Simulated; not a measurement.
# SiS2: how the settings move a single-point run

Aim: see which settings change the result for SiS2, by how much, and at what cost. The cell is built on a prototype (fluorite) and needn't be the phase found in nature.

Computed with an electronic-structure code (reference: DFT, HSE06, plane waves, PAW, unless a step's input says otherwise).

1 further run of the same task is left out (it didn't finish).

### 1 The structure to begin with

It takes space group Fm-3m (No. 225, cubic). The conventional cell has a = 5.894 Å, b = 5.894 Å, c = 5.894 Å, α = 90.00°, β = 90.00°, γ = 90.00°. Around Si (site symmetry m-3m) lie 8 S at 2.55 Å. Around S (site symmetry -43m) lie 4 Si at 2.55 Å.

Coordinates:

```
Si S
1.0
     0.00000    2.94697    2.94697
     2.94697    0.00000    2.94697
     2.94697    2.94697    0.00000
Si S
1 2
Direct
  0.00000 0.00000 0.00000
  0.25000 0.25000 0.25000
  0.75000 0.75000 0.75000
```

### 2 The reference run

File input.yaml:

```yaml
crystal:
  lattice:
    - [0.0, 2.9469662673, 2.9469662673]
    - [2.9469662673, 0.0, 2.9469662673]
    - [2.9469662673, 2.9469662673, 0.0]
  atoms:
    - { symbol: Si, position: [0.0, 0.0, 0.0] }
    - { symbol: S, position: [0.25, 0.25, 0.25] }
    - { symbol: S, position: [0.75, 0.75, 0.75] }
kpoints:
  mp_grid: { grid: [4, 4, 4] }
hamiltonian:
  xc: hse06
scf:
  occupations: { method: fermi_dirac, width: 0.02 }
  n_extra_bands: 4
output:
  forces: true
  stress: true
  eigenvalues: true
```

Launch:

```sh
$ dft run input.yaml --threads 4 --pin off --max-ram 3686MiB --backend cpu --events-out ev --progress --plain --runs-dir out
```

The log of the run (excerpt; [...] marks lines left out):

```text
Warning: output.stress: scf.convergence.dr2_threshold = 1e-7 eV (the SCF's general default) is looser than the 3e-10 eV advised for a printed stress (1e-10 eV for each atom of the cell: 3). What an SCF threshold leaves in a stress goes as its square root, and in the free energy as the [...]
Warning: output.stress: scf.exx.energy_threshold = 1e-6 eV is looser than the 3e-8 eV advised for a stress under a hybrid functional (1e-8 eV for each atom of the cell: 3). Every SCF of the exchange loop can meet its threshold on dr2 while the loop round them stops early: no threshold on [...]
Warning: RAYON_NUM_THREADS=4 ignored (pool sized by the plan → 4); use --threads N
scf.n_extra_bands = 4 over 8 filled bands (N_el = 16.0): the run solves 12 bands
[...]
Pseudopotentials: kind: paw
Pseudopotential: Si, paw, valence charge 4, recommended cutoff 420 eV (normal), Si.paw
Pseudopotential: S, paw, valence charge 6, recommended cutoff 420 eV (normal), S.paw
Functional definition: HSE06
[...]
Crystal: 3 atoms, lattice volume = 51.187 Å³
Basis set: ecut = 420 eV, 965 PW (Γ), exchange–correlation on 60×60×60 points (8 copies of the dense FFT grid, shifted against one another)
Bands: 12, of which v1, the nominal top of the filled ones, is band 8 counted from 1 (7 counted from 0)
Symmetry: 48 space group operations
Space group: Fm-3m (ITA 225), of the structure as read, at distance tolerance 3.7e-5 Å
k-points: 8 of 64
[...]
SCF iter   1: F=—  HF=-2438.506494 eV  |F-HF|=—  |Δ(HF+E_count)|=         —  Δρ=2.80e-3  dr2=4.16e-3  ethr=1.77e-3  ⟨swp⟩=6.8  Hψ=443  notcnv=0
[...]
Frozen-core exchange: fock
[...]
SCF 2 stopped early in 4 iterations: F = -2439.437227 eV  dr2 = 1.74e-5
hybrid outer 1: dexx = +3.431e-2 eV, tail = 3.95e-5 eV
[...]
Frozen-core exchange: fock
[...]
SCF iter   4: F=-2439.437277 eV  HF=-2439.437277 eV  |F-HF|=9.25e-10  |Δ(HF+E_count)|=   5.50e-9  Δρ=1.91e-6  dr2=1.94e-9  ethr=1.41e-10  ⟨swp⟩=3.2  Hψ=224  notcnv=0  defer=1
[...]
hybrid outer 2: dexx = +1.041e-6 eV, tail = 5.61e-9 eV, Δε = 5.66e-3 eV (about 1.05e-4 eV left of the loop's levels)
hybrid SCF converged: 2 outer / 8 inner (+8 warm-up), last move |dexx| = 1.04e-6 eV, tail = 5.61e-9 eV
Stability not checked: this state was not tested for a lower state beside it, because the functional holds exact exchange (a hybrid, or Hartree-Fock), whose exchange loop this test does not read (fock_operator; see scf.lower_state_search)
Free energy (F): -2439.437277 eV
Frozen-core exchange: fock
[...]
E sigma→0 (E₀):  -2439.433233 eV
Entropy (-TS):   -0.008089 eV (-2.696 meV/atom)
Fermi energy:    8.280430 eV
[...]
--- Forces (eV/Å), atoms counted from 1 ---
  atom   1  Si    -0.00000000    -0.00000000    -0.00000000
  atom   2  S      0.00000000     0.00000000    -0.00000000
  atom   3  S     -0.00000000    -0.00000000     0.00000000
[...]
--- Stress (GPa, compression-positive) ---
       -0.937239      -0.000000      -0.000000
       -0.000000      -0.937239       0.000000
       -0.000000      -0.000000      -0.937239
  P = ⅓ Tr σ = -0.9372 GPa (-9.372 kbar)
--- Band table (eV; the first three rows and the last of 8) ---
  k-point 0: bands = ["-9.7563", "-3.8247", "3.2382", "3.2382", "3.2382", "5.4799", "5.4799", "5.4799", "5.6372", "10.2719", "10.2719", "10.2719"]
[...]
```

Wall time 6.6 s (4 threads of Arm Neoverse N1, shared host); peak memory 0.56 GiB.

### 3 Variant: exchange pbe, correlation pbe, coeff 0.1, omega 0.3

Edit input.yaml of step 2 so:

```diff
@@ -12,3 +12,3 @@
 hamiltonian:
-  xc: hse06
+  xc: { exchange: pbe, correlation: pbe, exx: { coeff: 0.1, omega: 0.3 } }
 scf:
```

Launch:

```sh
$ dft run input.yaml --threads 4 --pin off --max-ram 3686MiB --backend cpu --events-out ev --progress --plain --runs-dir out
```

The log of the run (excerpt; [...] marks lines left out):

```text
Warning: output.stress: scf.convergence.dr2_threshold = 1e-7 eV (the SCF's general default) is looser than the 3e-10 eV advised for a printed stress (1e-10 eV for each atom of the cell: 3). What an SCF threshold leaves in a stress goes as its square root, and in the free energy as the [...]
Warning: output.stress: scf.exx.energy_threshold = 1e-6 eV is looser than the 3e-8 eV advised for a stress under a hybrid functional (1e-8 eV for each atom of the cell: 3). Every SCF of the exchange loop can meet its threshold on dr2 while the loop round them stops early: no threshold on [...]
Warning: RAYON_NUM_THREADS=4 ignored (pool sized by the plan → 4); use --threads N
scf.n_extra_bands = 4 over 8 filled bands (N_el = 16.0): the run solves 12 bands
[...]
[... 3 set-up lines as earlier in the session ...]
Functional definition: unnamed
[...]
Crystal: 3 atoms, lattice volume = 51.187 Å³
Basis set: ecut = 420 eV, 965 PW (Γ), exchange–correlation on 60×60×60 points (8 copies of the dense FFT grid, shifted against one another)
[...]
hybrid outer 2: dexx = +1.066e-9 eV, tail = 2.80e-9 eV, Δε = 1.73e-4 eV (about 2.94e-5 eV left of the loop's levels)
hybrid SCF converged: 2 outer / 9 inner (+8 warm-up), last move |dexx| = 1.07e-9 eV, tail = 2.80e-9 eV
Stability not checked: this state was not tested for a lower state beside it, because the functional holds exact exchange (a hybrid, or Hartree-Fock), whose exchange loop this test does not read (fock_operator; see scf.lower_state_search)
Free energy (F): -2438.868276 eV
Frozen-core exchange: fock
[...]
E sigma→0 (E₀):  -2438.861807 eV
Entropy (-TS):   -0.012939 eV (-4.313 meV/atom)
Fermi energy:    8.211061 eV
[...]
--- Forces (eV/Å), atoms counted from 1 ---
  atom   1  Si    -0.00000000     0.00000000     0.00000000
  atom   2  S      0.00000000    -0.00000000     0.00000000
  atom   3  S      0.00000000     0.00000000     0.00000000
[...]
--- Stress (GPa, compression-positive) ---
        1.103836      -0.000000       0.000000
        0.000000       1.103836      -0.000000
        0.000000       0.000000       1.103836
  P = ⅓ Tr σ = 1.1038 GPa (11.038 kbar)
--- Band table (eV; the first three rows and the last of 8) ---
  k-point 0: bands = ["-8.4681", "-2.8853", "3.7453", "3.7453", "3.7453", "5.7687", "5.8765", "5.8765", "5.8765", "10.0444", "10.0444", "10.0444"]
[...]
```

Run time: 6.2 s. Hardware: 4 threads of Arm Neoverse N1, shared host; peak memory 0.56 GiB.

After a change of functional the difference of the totals has no physical meaning; the pressure goes from -0.9 to 1.1 GPa. At this fixed cell a higher pressure means that this functional prefers a larger volume than the reference.

### 4 Variant: exchange pbe, correlation pbe, coeff 0.5, omega 0.2078

Edit input.yaml of step 2 so:

```diff
@@ -12,3 +12,6 @@
 hamiltonian:
-  xc: hse06
+  xc:
+    exchange: pbe
+    correlation: pbe
+    exx: { coeff: 0.5, omega: 0.2078 }
 scf:
```

Launch:

```sh
$ dft run input.yaml --threads 4 --pin off --max-ram 3686MiB --backend cpu --events-out ev --progress --plain --runs-dir out
```

The log of the run (excerpt; [...] marks lines left out):

```text
Warning: output.stress: scf.convergence.dr2_threshold = 1e-7 eV (the SCF's general default) is looser than the 3e-10 eV advised for a printed stress (1e-10 eV for each atom of the cell: 3). What an SCF threshold leaves in a stress goes as its square root, and in the free energy as the [...]
Warning: output.stress: scf.exx.energy_threshold = 1e-6 eV is looser than the 3e-8 eV advised for a stress under a hybrid functional (1e-8 eV for each atom of the cell: 3). Every SCF of the exchange loop can meet its threshold on dr2 while the loop round them stops early: no threshold on [...]
Warning: RAYON_NUM_THREADS=4 ignored (pool sized by the plan → 4); use --threads N
scf.n_extra_bands = 4 over 8 filled bands (N_el = 16.0): the run solves 12 bands
[...]
[... 4 set-up lines as earlier in the session ...]
[...]
Crystal: 3 atoms, lattice volume = 51.187 Å³
Basis set: ecut = 420 eV, 965 PW (Γ), exchange–correlation on 60×60×60 points (8 copies of the dense FFT grid, shifted against one another)
[...]
hybrid outer 5: dexx = +4.001e-10 eV, tail = 8.94e-10 eV, Δε = 5.48e-5 eV (about 2.30e-5 eV left of the loop's levels), ΔF = 8.79e-17 eV/Å (tail 2.73e-4)
hybrid SCF converged: 5 outer / 29 inner (+7 warm-up), last move |dexx| = 4.00e-10 eV, tail = 8.94e-10 eV
Stability not checked: this state was not tested for a lower state beside it, because the functional holds exact exchange (a hybrid, or Hartree-Fock), whose exchange loop this test does not read (fock_operator; see scf.lower_state_search)
Free energy (F): -2440.576229 eV
Frozen-core exchange: fock
[...]
E sigma→0 (E₀):  -2440.575384 eV
Entropy (-TS):   -0.001690 eV (-0.563 meV/atom)
Fermi energy:    8.054047 eV
[...]
--- Forces (eV/Å), atoms counted from 1 ---
  atom   1  Si    -0.00000000     0.00000000    -0.00000000
  atom   2  S     -0.00000000    -0.00000000    -0.00000000
  atom   3  S      0.00000000     0.00000000     0.00000000
[...]
--- Stress (GPa, compression-positive) ---
       -4.022003      -0.000000      -0.000000
       -0.000000      -4.022003      -0.000000
       -0.000000       0.000000      -4.022003
  P = ⅓ Tr σ = -4.0220 GPa (-40.220 kbar)
--- Band table (eV; the first three rows and the last of 8) ---
  k-point 0: bands = ["-11.7846", "-5.3398", "2.4341", "2.4341", "2.4341", "4.8420", "4.8420", "4.8420", "5.5872", "10.6156", "10.6156", "10.6156"]
[...]
```

Wall time 9 s (4 threads of Arm Neoverse N1, shared host); peak memory 0.57 GiB.

Total energies don't compare across a change of functional; the pressure goes from -0.9 to -4.0 GPa. At this fixed cell a lower pressure means that this functional prefers a smaller volume than the reference.

### 5 Changing settings: exchange pbe, correlation pbe, coeff 0.1

Edit input.yaml of step 2 so:

```diff
@@ -12,3 +12,3 @@
 hamiltonian:
-  xc: hse06
+  xc: { exchange: pbe, correlation: pbe, exx: { coeff: 0.1 } }
 scf:
```

Launch:

```sh
$ dft run input.yaml --threads 4 --pin off --max-ram 3686MiB --backend cpu --events-out ev --progress --plain --runs-dir out
```

The log of the run (excerpt; [...] marks lines left out):

```text
Warning: output.stress: scf.convergence.dr2_threshold = 1e-7 eV (the SCF's general default) is looser than the 3e-10 eV advised for a printed stress (1e-10 eV for each atom of the cell: 3). What an SCF threshold leaves in a stress goes as its square root, and in the free energy as the [...]
Warning: output.stress: scf.exx.energy_threshold = 1e-6 eV is looser than the 3e-8 eV advised for a stress under a hybrid functional (1e-8 eV for each atom of the cell: 3). Every SCF of the exchange loop can meet its threshold on dr2 while the loop round them stops early: no threshold on [...]
Warning: RAYON_NUM_THREADS=4 ignored (pool sized by the plan → 4); use --threads N
scf.n_extra_bands = 4 over 8 filled bands (N_el = 16.0): the run solves 12 bands
[...]
[... 4 set-up lines as earlier in the session ...]
[...]
Crystal: 3 atoms, lattice volume = 51.187 Å³
Basis set: ecut = 420 eV, 965 PW (Γ), exchange–correlation on 60×60×60 points (8 copies of the dense FFT grid, shifted against one another)
[...]
hybrid outer 4: dexx = +3.292e-10 eV, tail = 1.74e-10 eV, Δε = 4.24e-5 eV (about 1.44e-5 eV left of the loop's levels), ΔF = 1.11e-16 eV/Å (tail 1.18e-4)
hybrid SCF converged: 4 outer / 17 inner (+8 warm-up), last move |dexx| = 3.29e-10 eV, tail = 1.74e-10 eV
Stability not checked: this state was not tested for a lower state beside it, because the functional holds exact exchange (a hybrid, or Hartree-Fock), whose exchange loop this test does not read (fock_operator; see scf.lower_state_search)
Free energy (F): -2439.013070 eV
Frozen-core exchange: fock
[...]
E sigma→0 (E₀):  -2439.009110 eV
Entropy (-TS):   -0.007919 eV (-2.640 meV/atom)
Fermi energy:    8.270006 eV
[...]
--- Forces (eV/Å), atoms counted from 1 ---
  atom   1  Si    -0.00000000     0.00000000    -0.00000000
  atom   2  S     -0.00000000    -0.00000000    -0.00000000
  atom   3  S     -0.00000000    -0.00000000    -0.00000000
[...]
--- Stress (GPa, compression-positive) ---
        1.413309      -0.000000       0.000000
       -0.000000       1.413309       0.000000
        0.000000      -0.000000       1.413309
  P = ⅓ Tr σ = 1.4133 GPa (14.133 kbar)
--- Band table (eV; the first three rows and the last of 8) ---
  k-point 0: bands = ["-8.7191", "-3.1211", "3.5355", "3.5355", "3.5355", "5.6407", "5.6991", "5.6991", "5.6991", "10.2164", "10.2164", "10.2164"]
[...]
```

Run time: 7.3 s. Hardware: 4 threads of Arm Neoverse N1, shared host; peak memory 0.56 GiB.

Total energies don't compare across a change of functional; the pressure goes from -0.9 to 1.4 GPa. At this fixed cell a higher pressure means that this functional prefers a larger volume than the reference.

### 6 Changed: exchange pbe, correlation pbe, coeff 1.0

Edit input.yaml of step 2 so:

```diff
@@ -12,3 +12,3 @@
 hamiltonian:
-  xc: hse06
+  xc: { exchange: pbe, correlation: pbe, exx: { coeff: 1.0 } }
 scf:
```

Launch:

```sh
$ dft run input.yaml --threads 4 --pin off --max-ram 3686MiB --backend cpu --events-out ev --progress --plain --runs-dir out
```

The log of the run (excerpt; [...] marks lines left out):

```text
Warning: output.stress: scf.convergence.dr2_threshold = 1e-7 eV (the SCF's general default) is looser than the 3e-10 eV advised for a printed stress (1e-10 eV for each atom of the cell: 3). What an SCF threshold leaves in a stress goes as its square root, and in the free energy as the [...]
Warning: output.stress: scf.exx.energy_threshold = 1e-6 eV is looser than the 3e-8 eV advised for a stress under a hybrid functional (1e-8 eV for each atom of the cell: 3). Every SCF of the exchange loop can meet its threshold on dr2 while the loop round them stops early: no threshold on [...]
Warning: RAYON_NUM_THREADS=4 ignored (pool sized by the plan → 4); use --threads N
scf.n_extra_bands = 4 over 8 filled bands (N_el = 16.0): the run solves 12 bands
[...]
[... 4 set-up lines as earlier in the session ...]
[...]
Crystal: 3 atoms, lattice volume = 51.187 Å³
Basis set: ecut = 420 eV, 965 PW (Γ), exchange–correlation on 60×60×60 points (8 copies of the dense FFT grid, shifted against one another)
[...]
hybrid outer 7: dexx = +3.147e-8 eV, tail = 1.19e-8 eV, Δε = 2.90e-4 eV (about 7.93e-5 eV left of the loop's levels), ΔF = 7.40e-17 eV/Å (tail 8.78e-17)
hybrid SCF converged: 7 outer / 35 inner (+7 warm-up), last move |dexx| = 3.15e-8 eV, tail = 1.19e-8 eV
Stability not checked: this state was not tested for a lower state beside it, because the functional holds exact exchange (a hybrid, or Hartree-Fock), whose exchange loop this test does not read (fock_operator; see scf.lower_state_search)
Free energy (F): -2445.226745 eV
Frozen-core exchange: fock
[...]
E sigma→0 (E₀):  -2445.225900 eV
Entropy (-TS):   -0.001690 eV (-0.563 meV/atom)
Fermi energy:    7.141817 eV
[...]
--- Forces (eV/Å), atoms counted from 1 ---
  atom   1  Si    -0.00000000     0.00000000    -0.00000000
  atom   2  S      0.00000000    -0.00000000     0.00000000
  atom   3  S      0.00000000     0.00000000     0.00000000
[...]
--- Stress (GPa, compression-positive) ---
      -11.643169       0.000000       0.000000
       -0.000000     -11.643169      -0.000000
        0.000000      -0.000000     -11.643169
  P = ⅓ Tr σ = -11.6432 GPa (-116.432 kbar)
--- Band table (eV; the first three rows and the last of 8) ---
  k-point 0: bands = ["-17.6411", "-10.2060", "-0.8986", "-0.8986", "-0.8986", "1.9377", "1.9377", "1.9377", "4.8550", "12.6897", "12.6897", "12.6897"]
[...]
```

Run time: 11 s. Hardware: 4 threads of Arm Neoverse N1, shared host; peak memory 0.57 GiB.

A change of functional puts the total energy on another scale; the pressure goes from -0.9 to -11.6 GPa. At this fixed cell a lower pressure means that this functional prefers a smaller volume than the reference. Cost: 42 SCF cycles against 16, 11 s against 6.6 s.

### 7 Changed: xc_grid 3

Edit input.yaml of step 2 so:

```diff
@@ -20 +20,3 @@
   eigenvalues: true
+basis:
+  xc_grid: 3
```

Launch:

```sh
$ dft run input.yaml --threads 4 --pin off --max-ram 3686MiB --backend cpu --events-out ev --progress --plain --runs-dir out
```

The log of the run (excerpt; [...] marks lines left out):

```text
Warning: output.stress: scf.convergence.dr2_threshold = 1e-7 eV (the SCF's general default) is looser than the 3e-10 eV advised for a printed stress (1e-10 eV for each atom of the cell: 3). What an SCF threshold leaves in a stress goes as its square root, and in the free energy as the [...]
Warning: output.stress: scf.exx.energy_threshold = 1e-6 eV is looser than the 3e-8 eV advised for a stress under a hybrid functional (1e-8 eV for each atom of the cell: 3). Every SCF of the exchange loop can meet its threshold on dr2 while the loop round them stops early: no threshold on [...]
Warning: RAYON_NUM_THREADS=4 ignored (pool sized by the plan → 4); use --threads N
scf.n_extra_bands = 4 over 8 filled bands (N_el = 16.0): the run solves 12 bands
[...]
[... 4 set-up lines as earlier in the session ...]
[...]
Crystal: 3 atoms, lattice volume = 51.187 Å³
Basis set: ecut = 420 eV, 965 PW (Γ), exchange–correlation on 90×90×90 points (27 copies of the dense FFT grid, shifted against one another)
[...]
hybrid outer 2: dexx = +1.050e-6 eV, tail = 5.73e-9 eV, Δε = 5.65e-3 eV (about 1.06e-4 eV left of the loop's levels)
hybrid SCF converged: 2 outer / 8 inner (+8 warm-up), last move |dexx| = 1.05e-6 eV, tail = 5.73e-9 eV
Stability not checked: this state was not tested for a lower state beside it, because the functional holds exact exchange (a hybrid, or Hartree-Fock), whose exchange loop this test does not read (fock_operator; see scf.lower_state_search)
Free energy (F): -2439.437279 eV
Frozen-core exchange: fock
[...]
E sigma→0 (E₀):  -2439.433235 eV
Entropy (-TS):   -0.008089 eV (-2.696 meV/atom)
Fermi energy:    8.280430 eV
[...]
--- Forces (eV/Å), atoms counted from 1 ---
  atom   1  Si    -0.00000000    -0.00000000     0.00000000
  atom   2  S     -0.00000000     0.00000000    -0.00000000
  atom   3  S     -0.00000000     0.00000000    -0.00000000
[...]
--- Stress (GPa, compression-positive) ---
       -0.937246      -0.000000       0.000000
       -0.000000      -0.937246      -0.000000
        0.000000      -0.000000      -0.937246
  P = ⅓ Tr σ = -0.9372 GPa (-9.372 kbar)
--- Band table (eV; the first three rows and the last of 8) ---
  k-point 0: bands = ["-9.7563", "-3.8247", "3.2382", "3.2382", "3.2382", "5.4799", "5.4799", "5.4799", "5.6372", "10.2719", "10.2719", "10.2719"]
[...]
```

Run time: 6.6 s. Hardware: 4 threads of Arm Neoverse N1, shared host; peak memory 0.58 GiB.

Changing the numerical grids leaves the energy as it was (0.0 meV/atom).

### 8 All runs together

| run | ending | energy change | pressure (GPa) | gap (eV) | force (eV/Å) | cycles | time |
| --- | --- | --- | --- | --- | --- | --- | --- |
| reference | converged | 0 | -0.9 | 0.00 | 0.00 | 16 | 6.6 s |
| 1: exchange pbe, correlation pbe, coeff 0.1, omega 0.3 | converged | not comparable | 1.1 | 0.00 | 0.00 | 17 | 6.2 s |
| 2: exchange pbe, correlation pbe, coeff 0.5, omega 0.2078 | converged | not comparable | -4.0 | 0.00 | 0.00 | 36 | 9 s |
| 3: exchange pbe, correlation pbe, coeff 0.1 | converged | not comparable | 1.4 | 0.00 | 0.00 | 25 | 7.3 s |
| 4: exchange pbe, correlation pbe, coeff 1.0 | converged | not comparable | -11.6 | 0.00 | 0.00 | 42 | 11 s |
| 5: xc_grid 3 | converged | 0.0 meV/atom | -0.9 | 0.00 | 0.00 | 16 | 6.6 s |

Residual by cycle in the longest SCF loop of each run; runs are numbered as in the table. The quantity is the density residual dr2, in eV.

```csv
cycle,reference,run 1,run 2,run 3,run 4,run 5
1,0.00416,0.00429,1.6e-5,0.00431,1.1e-4,0.00416
2,0.00151,0.0015,6.6e-6,0.0015,6.3e-5,0.00151
3,1.6e-5,1.7e-5,7.9e-6,1.7e-5,6.3e-5,1.6e-5
4,1.7e-6,1.7e-6,4.1e-7,1.7e-6,2.8e-5,1.7e-6
5,2.7e-7,2.6e-7,2.7e-7,2.6e-7,1.6e-5,2.7e-7
6,2.6e-8,3.3e-8,2.3e-7,3.4e-8,1.5e-5,2.6e-8
7,9.6e-10,1.6e-9,1.9e-8,1.6e-9,8.2e-6,9.6e-10
8,6.6e-11,1.0e-10,1.4e-8,1.1e-10,4.3e-6,6.6e-11
9,-,-,3.9e-9,-,2.5e-6,-
10,-,-,-,-,5.0e-7,-
11,-,-,-,-,9.5e-9,-
```

What this shows: «xc_grid 3» leaves the energy as it was.
